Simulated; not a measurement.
All numbers below come from an electronic-structure code, DFT PBE, scalar-relativistic, plane waves, PAW. The screen uses 420 eV, coarse Γ-centred meshes (up to 0.6 Å⁻¹ on the start cell), Gaussian smearing of 0.2 eV, tolerances of 0.08 eV/Å and 0.8 GPa and 16 steps at most, with the symmetry of each start kept. Magnetic atoms start with parallel moments. Energies are free energies per atom, good to about 0.1 eV/atom between metallic cells, end volumes are rough, and groups of ends are read at 0.1 Å.

Two unrelaxed guesses for ZrVTe₃:

A.

```xyz
10
Lattice="2.0500 -6.5000 0.0000 2.0500 6.5000 0.0000 0.0000 0.0000 9.6000" Properties=species:S:1:pos:R:3 pbc="T T T"
Zr    2.0500    3.2500    2.4000
Zr    2.0500   -3.2500    7.2000
V     0.0000    0.0000    0.0000
V     0.0000    0.0000    4.8000
Te    2.0500    5.5250    7.2000
Te    2.0500   -5.5250    2.4000
Te    2.0500    1.7550    9.0240
Te    2.0500    1.7550    5.3760
Te    2.0500   -1.7550    0.5760
Te    2.0500   -1.7550    4.2240
```

B.

```xyz
5
Lattice="5.4862 0.0000 0.0000 0.0000 5.4862 0.0000 0.0000 0.0000 5.4862" Properties=species:S:1:pos:R:3 pbc="T T T"
Zr    2.7431    2.7431    2.7431
V     0.0000    0.0000    0.0000
Te    2.7431    0.0000    0.0000
Te    0.0000    2.7431    0.0000
Te    0.0000    0.0000    2.7431
```

Question: Compare their energies before and after the relaxation.

Answer: As given, A is lower by 0.88 eV/atom. Relaxed, A is lower by 0.87 eV/atom, so the order holds. A goes from Cmcm at 25.6 Å³/atom to Cmcm at 25.5 Å³/atom and gains 0.08 eV/atom. B goes from Pm-3m at 33.0 Å³/atom to Pm-3m at 28.5 Å³/atom and gains 0.09 eV/atom. The closest pair in A goes from V–Te at 2.59 Å to V–Te at 2.70 Å. The closest pair in B goes from V–Te at 2.74 Å to V–Te at 2.61 Å. At the end: counting Te atoms around V and Zr (those within 1.25 times the shortest such distance or 1.15 times the sum of covalent radii, 1.27 where that leaves under three; the shortest distance is added where it exceeds 1.18 times the sum of covalent radii), A has Zr 8, V 6 and B has Zr 12 from 3.7 Å, V 6.

These runs have no spin–orbit coupling, which can matter for Te. Other magnetic orders may lie lower.

Cost: of two of the runs behind this (PBE cell relaxation; inputs of 5 to 10 atoms), the shorter needed 25 s of wall time and the longer 4.9 min, on one thread of Arm Neoverse V1. Launch command: `dft run input.yaml --threads 1 --pin off --max-ram 2560MiB --backend cpu --events-out ev --progress --plain --runs-dir out`. The hosts were shared, so the times are rough. The program was a development build.
